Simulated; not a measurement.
# How much does S in Co(0001), 2x2 scatter?, part 2 of 3

Wanted: the reflection from a plane of defects, S in Co(0001), 2x2, and the resistivity it implies.

unnamed code; plane-wave DFT, PBE, PAW files, collinear spin; ballistic transport by layer matching (Landauer), zero bias; PAW set soft_1 (the session's first sound run).

So far. Step 2 (Transmission at ideal sites): Open channels over k1 and k2. At 0.0000 eV from the Fermi level, spin down.

## 2. Transmission at ideal sites (continued)

Spin density in the ca plane at fractional y = 0.333, with atoms of Co and S within 0.2 Å of it.

Values in e/Å³, 7 rows by 16 columns, each cell a mean:
```
0.0 0.0 0.0 0.1 0.0 0.0 0.0 0.1 0.0 0.0 0.0 0.1 0.0 0.0 0.0 0.1
0.3 0.7 0.0 0.0 0.3 0.7 0.0 0.0 0.2 0.7 0.0 0.0 0.2 0.8 0.0 0.0
0.7 1.5 0.0 0.0 0.6 1.7 0.0 0.0 0.5 1.6 0.0 0.0 0.4 1.9 0.0 0.0
0.0 0.0 0.0 0.1 0.0 0.1 0.0 0.1 0.0 0.1 0.0 0.1 0.0 0.1 0.0 0.1
0.0 0.1 0.0 0.1 0.0 0.1 0.0 0.1 0.0 0.0 0.0 0.1 0.0 0.1 0.0 0.1
0.8 1.7 0.0 0.0 0.7 1.8 0.0 0.0 0.0 0.0 0.0 0.0 0.4 2.1 0.0 0.0
0.2 0.5 0.0 0.0 0.2 0.5 0.0 0.0 0.0 0.0 0.0 0.0 0.1 0.6 0.0 0.0
```
Columns run along c (16.0 Å, from fractional 0.26 to 0.74 of the cell), rows up along a (5.0 Å). Atoms in or near the plane, at fractional coordinates: Co at (0.28, 0.17), Co at (0.28, 0.67), Co at (0.41, 0.17), Co at (0.41, 0.67), S at (0.53, 0.17), Co at (0.53, 0.67), Co at (0.66, 0.17), Co at (0.66, 0.67).

ELF in the ca plane at fractional y = 0.333, with atoms of Co and S within 0.2 Å of it. It is the smooth field of the valence electrons, not physical close to the nuclei.

Values, 7 rows by 16 columns, each cell a mean:
```
0.25 0.24 0.21 0.21 0.25 0.24 0.21 0.21 0.26 0.32 0.19 0.21 0.25 0.23 0.22 0.21
0.27 0.32 0.25 0.25 0.27 0.33 0.25 0.25 0.26 0.33 0.25 0.24 0.25 0.35 0.25 0.24
0.33 0.43 0.28 0.30 0.32 0.44 0.28 0.31 0.30 0.46 0.28 0.30 0.29 0.48 0.27 0.30
0.24 0.23 0.21 0.20 0.24 0.23 0.21 0.21 0.21 0.21 0.20 0.20 0.24 0.23 0.22 0.20
0.24 0.24 0.22 0.21 0.24 0.23 0.22 0.20 0.49 0.63 0.24 0.21 0.23 0.24 0.22 0.21
0.34 0.44 0.29 0.31 0.32 0.46 0.29 0.28 0.60 0.39 0.44 0.30 0.29 0.50 0.27 0.31
0.26 0.29 0.24 0.23 0.25 0.30 0.25 0.21 0.60 0.64 0.32 0.23 0.24 0.31 0.24 0.23
```
Columns run along c (16.0 Å, from fractional 0.26 to 0.74 of the cell), rows up along a (5.0 Å). Atoms in or near the plane, at fractional coordinates: Co at (0.28, 0.17), Co at (0.28, 0.67), Co at (0.41, 0.17), Co at (0.41, 0.67), S at (0.53, 0.17), Co at (0.53, 0.67), Co at (0.66, 0.17), Co at (0.66, 0.67).

Electrostatic potential energy in the ca plane at fractional y = 0.333, with atoms of Co and S within 0.2 Å of it. With pseudopotentials it is smooth inside the atoms' cores, unlike the true potential.

Ten even steps from '0' (-28 eV) to '9' (19 eV), each cell a mean:
```
99999996358999999963489998999744799999997447
99889996458998899974589988899745899888997547
95225998789962148997899721489988997313899889
71001799999820006999998300059999994000499999
71001799999820006999998300059999993000499999
94114899899951138998999610379988996202799889
99779997568997789975689987899755899878998558
99999995358999999963479999999644799999997447
98557997679985579986689865799866899656998668
83002899999940027999998500179999995101699999
71000699999810005999998312059999993000499999
82002799999830017999998400169999995000599999
97447998779984469987799854689877998535898778
```
Columns run along c (16.0 Å, from fractional 0.26 to 0.74 of the cell; values clipped at the 3rd and 97th percentile), rows up along a (5.0 Å). Atoms in or near the plane, at fractional coordinates: Co at (0.28, 0.17), Co at (0.28, 0.67), Co at (0.41, 0.17), Co at (0.41, 0.67), S at (0.53, 0.17), Co at (0.53, 0.67), Co at (0.66, 0.17), Co at (0.66, 0.67).

Nearest the Fermi level spin up passes 1.47 of 2.33 channels of the lower lead and spin down 2.78 of 5.01.

## 3. Resistance at ideal sites

This step: plane-wave DFT, PBE, PAW files, collinear spin; ballistic transport by layer matching (Landauer), zero bias; area resistance of the defect plane and resistivity an atomic per cent; PAW set soft_1.

This step gave:

```
area resistance                                                                                 : 0.5505 fΩ m²
T over the leads' mean channel count                                                            : 0.5740
spin asymmetry γ                                                                                : -0.2294 (R down - R up) / (R down + R up)
resistivity per at.% scaled from this dense plane, with the factor 3/4 for isotropic scattering : 8.078 µΩ cm
```

Averaged over the energies near the Fermi level, 57.4 % of the channels pass, which makes 0.551 fΩ m².

By hand, with means over the energies near the Fermi level: RA per spin = A (h/e²)(1/T − ½[1/N₁ + 1/N₂]); spin up: 21.74×10⁻²⁰ m² × 25 813 Ω × (1/1.464 − ½[1/2.333 + 1/2.333]) = 1.43 fΩ m²; spin down: 21.74×10⁻²⁰ m² × 25 813 Ω × (1/2.822 − ½[1/5.132 + 1/5.132]) = 0.896 fΩ m². The spins conduct in parallel, so 1/RA = 1/1.43 + 1/0.896 and RA = 0.551 fΩ m²; γ = (0.896 − 1.43)/(0.896 + 1.43) = -0.23.

## 4. Relaxing the neighbours

The neighbours of the defect are let go while the lead's layers stay on their sites, since a lead must repeat to 0.01 Å.

This step: plane-wave DFT, PBE, PAW files, collinear spin; relaxation with the lead's layers held; PAW set soft_1.

Input file input.yaml:

```yaml
crystal:
  lattice:
    - [5.0108, 0.0, 0.0]
    - [-2.5054, 4.3394800933, 0.0]
    - [0.0, 0.0, 32.7144]
  atoms:
    - { symbol: Co, position: [0.1666666667, 0.3333333333, 0.03125], spin: 2.0 }
    - { symbol: Co, position: [0.1666666667, 0.8333333333, 0.03125], spin: 2.0 }
    - { symbol: Co, position: [0.6666666667, 0.3333333333, 0.03125], spin: 2.0 }
    - { symbol: Co, position: [0.6666666667, 0.8333333333, 0.03125], spin: 2.0 }
    - { symbol: Co, position: [0.3333333333, 0.1666666667, 0.09375], spin: 2.0 }
    - { symbol: Co, position: [0.3333333333, 0.6666666667, 0.09375], spin: 2.0 }
    - { symbol: Co, position: [0.8333333333, 0.1666666667, 0.09375], spin: 2.0 }
    - { symbol: Co, position: [0.8333333333, 0.6666666667, 0.09375], spin: 2.0 }
    - { symbol: Co, position: [0.1666666667, 0.3333333333, 0.15625], spin: 2.0 }
    - { symbol: Co, position: [0.1666666667, 0.8333333333, 0.15625], spin: 2.0 }
    - { symbol: Co, position: [0.6666666667, 0.3333333333, 0.15625], spin: 2.0 }
    - { symbol: Co, position: [0.6666666667, 0.8333333333, 0.15625], spin: 2.0 }
    - { symbol: Co, position: [0.3333333333, 0.1666666667, 0.21875], spin: 2.0 }
    - { symbol: Co, position: [0.3333333333, 0.6666666667, 0.21875], spin: 2.0 }
    - { symbol: Co, position: [0.8333333333, 0.1666666667, 0.21875], spin: 2.0 }
    - { symbol: Co, position: [0.8333333333, 0.6666666667, 0.21875], spin: 2.0 }
    - { symbol: Co, position: [0.1666666667, 0.3333333333, 0.28125], spin: 2.0 }
    - { symbol: Co, position: [0.1666666667, 0.8333333333, 0.28125], spin: 2.0 }
    - { symbol: Co, position: [0.6666666667, 0.3333333333, 0.28125], spin: 2.0 }
    - { symbol: Co, position: [0.6666666667, 0.8333333333, 0.28125], spin: 2.0 }
    - { symbol: Co, position: [0.3333333333, 0.1666666667, 0.34375], spin: 2.0 }
    - { symbol: Co, position: [0.3333333333, 0.6666666667, 0.34375], spin: 2.0 }
    - { symbol: Co, position: [0.8333333333, 0.1666666667, 0.34375], spin: 2.0 }
    - { symbol: Co, position: [0.8333333333, 0.6666666667, 0.34375], spin: 2.0 }
    - { symbol: Co, position: [0.1666666667, 0.3333333333, 0.40625], spin: 2.0 }
    - { symbol: Co, position: [0.1666666667, 0.8333333333, 0.40625], spin: 2.0 }
    - { symbol: Co, position: [0.6666666667, 0.3333333333, 0.40625], spin: 2.0 }
    - { symbol: Co, position: [0.6666666667, 0.8333333333, 0.40625], spin: 2.0 }
    - { symbol: Co, position: [0.3333333333, 0.1666666667, 0.46875], spin: 2.0 }
    - { symbol: Co, position: [0.3333333333, 0.6666666667, 0.46875], spin: 2.0 }
    - { symbol: Co, position: [0.8333333333, 0.1666666667, 0.46875], spin: 2.0 }
    - { symbol: Co, position: [0.8333333333, 0.6666666667, 0.46875], spin: 2.0 }
    - { symbol: S, position: [0.1666666667, 0.3333333333, 0.53125] }
    - { symbol: Co, position: [0.1666666667, 0.8333333333, 0.53125], spin: 2.0 }
    - { symbol: Co, position: [0.6666666667, 0.3333333333, 0.53125], spin: 2.0 }
    - { symbol: Co, position: [0.6666666667, 0.8333333333, 0.53125], spin: 2.0 }
    - { symbol: Co, position: [0.3333333333, 0.1666666667, 0.59375], spin: 2.0 }
    - { symbol: Co, position: [0.3333333333, 0.6666666667, 0.59375], spin: 2.0 }
    - { symbol: Co, position: [0.8333333333, 0.1666666667, 0.59375], spin: 2.0 }
    - { symbol: Co, position: [0.8333333333, 0.6666666667, 0.59375], spin: 2.0 }
    - { symbol: Co, position: [0.1666666667, 0.3333333333, 0.65625], spin: 2.0 }
    - { symbol: Co, position: [0.1666666667, 0.8333333333, 0.65625], spin: 2.0 }
    - { symbol: Co, position: [0.6666666667, 0.3333333333, 0.65625], spin: 2.0 }
    - { symbol: Co, position: [0.6666666667, 0.8333333333, 0.65625], spin: 2.0 }
    - { symbol: Co, position: [0.3333333333, 0.1666666667, 0.71875], spin: 2.0 }
    - { symbol: Co, position: [0.3333333333, 0.6666666667, 0.71875], spin: 2.0 }
    - { symbol: Co, position: [0.8333333333, 0.1666666667, 0.71875], spin: 2.0 }
    - { symbol: Co, position: [0.8333333333, 0.6666666667, 0.71875], spin: 2.0 }
    - { symbol: Co, position: [0.1666666667, 0.3333333333, 0.78125], spin: 2.0 }
    - { symbol: Co, position: [0.1666666667, 0.8333333333, 0.78125], spin: 2.0 }
    - { symbol: Co, position: [0.6666666667, 0.3333333333, 0.78125], spin: 2.0 }
    - { symbol: Co, position: [0.6666666667, 0.8333333333, 0.78125], spin: 2.0 }
    - { symbol: Co, position: [0.3333333333, 0.1666666667, 0.84375], spin: 2.0 }
    - { symbol: Co, position: [0.3333333333, 0.6666666667, 0.84375], spin: 2.0 }
    - { symbol: Co, position: [0.8333333333, 0.1666666667, 0.84375], spin: 2.0 }
    - { symbol: Co, position: [0.8333333333, 0.6666666667, 0.84375], spin: 2.0 }
    - { symbol: Co, position: [0.1666666667, 0.3333333333, 0.90625], spin: 2.0 }
    - { symbol: Co, position: [0.1666666667, 0.8333333333, 0.90625], spin: 2.0 }
    - { symbol: Co, position: [0.6666666667, 0.3333333333, 0.90625], spin: 2.0 }
    - { symbol: Co, position: [0.6666666667, 0.8333333333, 0.90625], spin: 2.0 }
    - { symbol: Co, position: [0.3333333333, 0.1666666667, 0.96875], spin: 2.0 }
    - { symbol: Co, position: [0.3333333333, 0.6666666667, 0.96875], spin: 2.0 }
    - { symbol: Co, position: [0.8333333333, 0.1666666667, 0.96875], spin: 2.0 }
    - { symbol: Co, position: [0.8333333333, 0.6666666667, 0.96875], spin: 2.0 }
magnetization:
  spin_polarized: true
kpoints:
  mp_grid: { grid: [5, 5, 1] }
hamiltonian:
  xc: pbe
  pseudopotentials: { kind: paw, paw: { folder: soft_1 } }
scf:
  occupations: { method: fermi_dirac, width: 0.1 }
relax:
  f_tol: 0.03
  max_steps: 40
  constraints:
    - { sites: [0, 1, 2, 3, 4, 5, 6, 7, 8, 9, 10, 11, 12, 13, 14, 15, 16, 17, 18, 19, 44, 45, 46, 47, 48, 49, 50, 51, 52, 53, 54, 55, 56, 57, 58, 59, 60, 61, 62, 63] }
```

Run with:

```
$ dft run input.yaml --threads 4 --pin off --max-ram 15360MiB --backend cpu --events-out ev --progress --plain --runs-dir out
```

Numbers of over 12 decimals in the logs are rounded to 6 here.

The log of the run:

```text
Warning: crystal.symmetry: narrowed to the stabiliser of the relax constraints — unitary ops 12 → 6; lowered at sites 20, 21, 22, 23, 44, 45, 46, 47 (the operations that carried what is held of a site onto what its image site leaves free; the constrained walk keeps no symmetry that its constraints do not admit)
[...]
Crystal: 64 atoms, lattice volume = 711.351 Å³
Basis set: ecut = 420 eV, 14011 PW (Γ), exchange–correlation on 72×72×450 points (8 copies of the dense FFT grid, shifted against one another)
Bands: 722, of which v1, the nominal top of the filled ones, is band 539 counted from 1 (538 counted from 0)
Symmetry: 6 space group operations
k-points: 5 of 25 (time reversal used)
[...]
Starting moments: Σ|m| = 126 μB on 63 of 64 sites
[...]
SCF iter   1: F=—  HF=-323826.765098 eV  |F-HF|=—  |Δ(HF+E_count)|=         —  Δρ=6.44e-2 (↑2.97e-2 ↓6.44e-2)  dr2=9.65e1  dr2_m=2.88e0  M=113.142 μB ∫|m|=118.331 μB  β_m=0.30  ethr=3.10e-3  ⟨swp⟩=5.1  Hψ=25952  notcnv=0  defer=100
[...]
SCF iter  16: F=-323849.943849 eV  HF=-323849.943871 eV  |F-HF|=2.16e-5  |Δ(HF+E_count)|=   1.62e-7  Δρ=2.48e-5 (↑5.18e-6 ↓2.48e-5)  dr2=2.24e-5  dr2_m=6.99e-7  M=104.023 μB ∫|m|=114.202 μB  ethr=1.93e-9  ⟨swp⟩=2.2  Hψ=18226  notcnv=0
SCF 1 converged in 16 iterations: F = -323849.943849 eV  dr2 = 2.24e-5
[...]
relax step   1: F+E_penalty+E_count = -323849.94384924 eV  Δ(F+E_penalty+E_count) = +0.000e0 eV  max|allowed force component| = 2.419e-1 eV/Å  Δτ_max = 0.0000 Å  (16 SCF iters, dr2 threshold 2.25e-5 eV, accepted)
[...]
Starting moments: Σ|m| = 126 μB on 63 of 64 sites; this step starts from the density that it was given
[...]
iter 1 solved again at ethr=9.06e-7 eV; its pass at ethr=3.10e-3 eV (dr2=9.76e-3 eV) is discarded
[...]
SCF iter  11: F=-323849.959875 eV  HF=-323849.959876 eV  |F-HF|=7.93e-7  |Δ(HF+E_count)|=   3.45e-8  Δρ=5.20e-6 (↑1.04e-6 ↓5.20e-6)  dr2=8.20e-7  dr2_m=2.91e-8  M=104.046 μB ∫|m|=114.222 μB  ethr=5.56e-11  ⟨swp⟩=1.2  Hψ=14508  notcnv=0
SCF 2 converged in 11 iterations: F = -323849.959875 eV  dr2 = 8.20e-7
[...]
relax step   2: F+E_penalty+E_count = -323849.95987479 eV  Δ(F+E_penalty+E_count) = -1.603e-2 eV  max|allowed force component| = 1.643e-1 eV/Å  Δτ_max = 0.0104 Å  (11 SCF iters, dr2 threshold 3.66e-6 eV, accepted)
SCF iter   1: F=—  HF=-323849.979741 eV  |F-HF|=—  |Δ(HF+E_count)|=         —  Δρ=1.03e-3 (↑1.03e-3 ↓8.55e-4)  dr2=4.55e-2  dr2_m=2.13e-3  M=104.071 μB ∫|m|=114.241 μB  β_m=0.65  ethr=3.76e-5  ⟨swp⟩=4.9  Hψ=14554  notcnv=0  defer=1027
[...]
SCF iter  12: F=-323849.973481 eV  HF=-323849.973483 eV  |F-HF|=1.26e-6  |Δ(HF+E_count)|=   1.55e-8  Δρ=3.95e-6 (↑4.89e-7 ↓3.95e-6)  dr2=1.28e-6  dr2_m=2.11e-8  M=104.097 μB ∫|m|=114.264 μB  ethr=4.97e-12  ⟨swp⟩=1.2  Hψ=19400  notcnv=0
SCF 3 converged in 12 iterations: F = -323849.973481 eV  dr2 = 1.28e-6
relax step   3: F+E_penalty+E_count = -323849.97348133 eV  Δ(F+E_penalty+E_count) = -1.361e-2 eV  max|allowed force component| = 1.247e-2 eV/Å  Δτ_max = 0.0243 Å  (12 SCF iters, dr2 threshold 1.69e-6 eV, accepted)
[...]
SCF iter   6: F=-323849.973482 eV  HF=-323849.973483 eV  |F-HF|=9.82e-8  |Δ(HF+E_count)|=   1.05e-9  Δρ=1.19e-6 (↑2.09e-7 ↓1.19e-6)  dr2=9.96e-8  dr2_m=1.58e-9  M=104.097 μB ∫|m|=114.264 μB  ethr=1.00e-12  ⟨swp⟩=1.0  Hψ=14480  notcnv=0
SCF 4 converged in 6 iterations: F = -323849.973482 eV  dr2 = 9.96e-8
[...]
relax step   4: F+E_penalty+E_count = -323849.97348249 eV  Δ(F+E_penalty+E_count) = -1.159e-6 eV  max|allowed force component| = 1.239e-2 eV/Å  Δτ_max = 0.0000 Å  (6 SCF iters, accepted)
SCF converged after 6 iterations
Magnetization: 104.0970 μB (590.5485 up, 486.4515 down)
Absolute magnetization: 114.3748 μB (∫|ρ↑−ρ↓|, with the PAW one-centre terms)
[...]
Per-site moments (μB) at R_I (Å): [(1.733275, 1.033141), (1.736359, 1.033141), (1.736359, 1.033141), (1.736359, 1.033141), (1.736374, 1.033141), (1.736374, 1.033141), (1.736374, 1.033141), (1.735526, 1.033141), (1.735196, 1.033141), (1.736998, 1.033141), (1.736998, 1.033141), (1.736998, 1.033141), (1.735078, 1.033141), (1.735078, 1.033141), (1.735078, 1.033141), (1.735274, 1.033141), (1.736038, 1.030540), (1.734326,  [...]
Free energy (F): -323849.973482 eV
[...]
Internal energy: -323847.967139 eV  (E = F + TS)
E sigma→0 (E₀):  -323848.970311 eV
Entropy (-TS):   -2.006344 eV (-31.349 meV/atom)
Fermi energy:    18.156771 eV
[...]
--- Forces (eV/Å), atoms counted from 1 ---
  atom   1  Co    -0.00000000     0.00000000     0.00021274
  atom   2  Co     0.00160211     0.00092498     0.00022299
  atom   3  Co     0.00000000    -0.00184996     0.00022299
  atom   4  Co    -0.00160211     0.00092498     0.00022299
  atom   5  Co    -0.00236350     0.00136457    -0.00148809
  atom   6  Co     0.00000000    -0.00272913    -0.00148809
  atom   7  Co     0.00236350     0.00136457    -0.00148809
  atom   8  Co     0.00000000    -0.00000000    -0.00189410
  atom   9  Co    -0.00000000     0.00000000     0.00414165
  atom  10  Co     0.00220955     0.00127569     0.00207469
  atom  11  Co     0.00000000    -0.00255137     0.00207469
  atom  12  Co    -0.00220955     0.00127569     0.00207469
  atom  13  Co    -0.00427784     0.00246981    -0.00893913
  atom  14  Co     0.00000000    -0.00493962    -0.00893913
  atom  15  Co     0.00427784     0.00246981    -0.00893913
  atom  16  Co     0.00000000    -0.00000000    -0.01378868
  atom  17  Co    -0.00000000     0.00000000    -0.03750027
  atom  18  Co    -0.00481544    -0.00278019    -0.00354528
  atom  19  Co    -0.00000000     0.00556039    -0.00354528
  atom  20  Co     0.00481544    -0.00278019    -0.00354528
  atom  21  Co     0.00140873    -0.00081333     0.00373027
  atom  22  Co     0.00000000     0.00162667     0.00373027
  atom  23  Co    -0.00140873    -0.00081333     0.00373027
  atom  24  Co    -0.00000000    -0.00000000     0.00180238
  atom  25  Co     0.00000000     0.00000000    -0.00200351
  atom  26  Co    -0.00449617    -0.00259586    -0.00552181
  atom  27  Co     0.00000000     0.00519173    -0.00552181
  atom  28  Co     0.00449617    -0.00259586    -0.00552181
  atom  29  Co    -0.00746198     0.00430818    -0.00133734
  atom  30  Co     0.00000000    -0.00861635    -0.00133734
  atom  31  Co     0.00746198     0.00430818    -0.00133734
  atom  32  Co     0.00000000    -0.00000000     0.01003501
  atom  33  S      0.00000000     0.00000000     0.00072807
  atom  34  Co    -0.00087638    -0.00050598     0.00036033
  atom  35  Co     0.00000000     0.00101195     0.00036033
  atom  36  Co     0.00087638    -0.00050598     0.00036033
  atom  37  Co    -0.00745050     0.00430155    -0.00098487
  atom  38  Co    -0.00000000    -0.00860310    -0.00098487
  atom  39  Co     0.00745050     0.00430155    -0.00098487
  atom  40  Co     0.00000000    -0.00000000    -0.01238998
[...]
atom  53  Co    -0.00442874     0.00255694     0.00170287
  atom  54  Co     0.00000000    -0.00511387     0.00170287
  atom  55  Co     0.00442874     0.00255694     0.00170287
  atom  56  Co     0.00000000    -0.00000000     0.00575267
  atom  57  Co     0.00000000     0.00000000    -0.00203728
  atom  58  Co     0.00228641     0.00132006     0.00030577
  atom  59  Co    -0.00000000    -0.00264011     0.00030577
  atom  60  Co    -0.00228641     0.00132006     0.00030577
  atom  61  Co    -0.00234183     0.00135205     0.00045932
  atom  62  Co    -0.00000000    -0.00270411     0.00045932
  atom  63  Co     0.00234183     0.00135205     0.00045932
  atom  64  Co     0.00000000    -0.00000000     0.00085234
  max |Σ_I F_I| component: 2.20e-5 eV/Å
--- Relaxed structure (4 steps of the walk, 4 accepted, 0 SCFs on fresh bases) ---
  F+E_penalty+E_count = -323849.97348249 eV   max|allowed force component| = 1.239e-2 eV/Å
  atoms:
    - { symbol: Co, position: [0.166667, 0.333333, 0.03125] }
    - { symbol: Co, position: [0.166667, 0.833333, 0.03125] }
    - { symbol: Co, position: [0.666667, 0.333333, 0.03125] }
    - { symbol: Co, position: [0.666667, 0.833333, 0.03125] }
    - { symbol: Co, position: [0.333333, 0.166667, 0.093750] }
    - { symbol: Co, position: [0.333333, 0.666667, 0.093750] }
    - { symbol: Co, position: [0.833333, 0.166667, 0.093750] }
    - { symbol: Co, position: [0.833333, 0.666667, 0.093750] }
    - { symbol: Co, position: [0.166667, 0.333333, 0.156250] }
    - { symbol: Co, position: [0.166667, 0.833333, 0.156250] }
    - { symbol: Co, position: [0.666667, 0.333333, 0.156250] }
    - { symbol: Co, position: [0.666667, 0.833333, 0.156250] }
    - { symbol: Co, position: [0.333333, 0.166667, 0.21875] }
    - { symbol: Co, position: [0.333333, 0.666667, 0.21875] }
    - { symbol: Co, position: [0.833333, 0.166667, 0.21875] }
    - { symbol: Co, position: [0.833333, 0.666667, 0.21875] }
    - { symbol: Co, position: [0.166667, 0.333333, 0.281250] }
    - { symbol: Co, position: [0.166667, 0.833333, 0.281250] }
    - { symbol: Co, position: [0.666667, 0.333333, 0.281250] }
    - { symbol: Co, position: [0.666667, 0.833333, 0.281250] }
    - { symbol: Co, position: [0.333399, 0.166601, 0.343501] }
    - { symbol: Co, position: [0.333399, 0.666798, 0.343501] }
    - { symbol: Co, position: [0.833202, 0.166601, 0.343501] }
    - { symbol: Co, position: [0.833333, 0.666667, 0.343546] }
    - { symbol: Co, position: [0.166667, 0.333333, 0.405700] }
    - { symbol: Co, position: [0.167626, 0.833813, 0.406249] }
    - { symbol: Co, position: [0.666187, 0.332374, 0.406249] }
    - { symbol: Co, position: [0.666187, 0.833813, 0.406249] }
    - { symbol: Co, position: [0.333801, 0.166199, 0.467696] }
    - { symbol: Co, position: [0.333801, 0.667603, 0.467696] }
    - { symbol: Co, position: [0.832397, 0.166199, 0.467696] }
    - { symbol: Co, position: [0.833333, 0.666667, 0.468039] }
    - { symbol: S, position: [0.166667, 0.333333, 0.531145] }
    - { symbol: Co, position: [0.165073, 0.832536, 0.531146] }
    - { symbol: Co, position: [0.667464, 0.334927, 0.531146] }
    - { symbol: Co, position: [0.667464, 0.832536, 0.531146] }
    - { symbol: Co, position: [0.333807, 0.166193, 0.594593] }
    - { symbol: Co, position: [0.333807, 0.667614, 0.594593] }
    - { symbol: Co, position: [0.832386, 0.166193, 0.594593] }
    - { symbol: Co, position: [0.833333, 0.666667, 0.594248] }
    - { symbol: Co, position: [0.166667, 0.333333, 0.656578] }
[...]
- { symbol: Co, position: [0.333333, 0.166667, 0.843750] }
    - { symbol: Co, position: [0.333333, 0.666667, 0.843750] }
    - { symbol: Co, position: [0.833333, 0.166667, 0.843750] }
    - { symbol: Co, position: [0.833333, 0.666667, 0.843750] }
    - { symbol: Co, position: [0.166667, 0.333333, 0.906250] }
    - { symbol: Co, position: [0.166667, 0.833333, 0.906250] }
    - { symbol: Co, position: [0.666667, 0.333333, 0.906250] }
    - { symbol: Co, position: [0.666667, 0.833333, 0.906250] }
    - { symbol: Co, position: [0.333333, 0.166667, 0.968750] }
    - { symbol: Co, position: [0.333333, 0.666667, 0.968750] }
    - { symbol: Co, position: [0.833333, 0.166667, 0.968750] }
    - { symbol: Co, position: [0.833333, 0.666667, 0.968750] }
```

The job ended after 18 min (4 threads of Intel Xeon Platinum 8488C (Sapphire Rapids), shared host; peak memory 6.7 GiB).

(Continued in part 3 of 3.)

[Logs are printed without paths, hosts, clocks, repeated set-up lines and the standing remarks that a program may print on its own settings, such as how far it seeks lower states.]

[Hosts, paths, dates, database ids (printed as entryN), source tags and the programs' standing remarks are cut or masked in the printed files.]
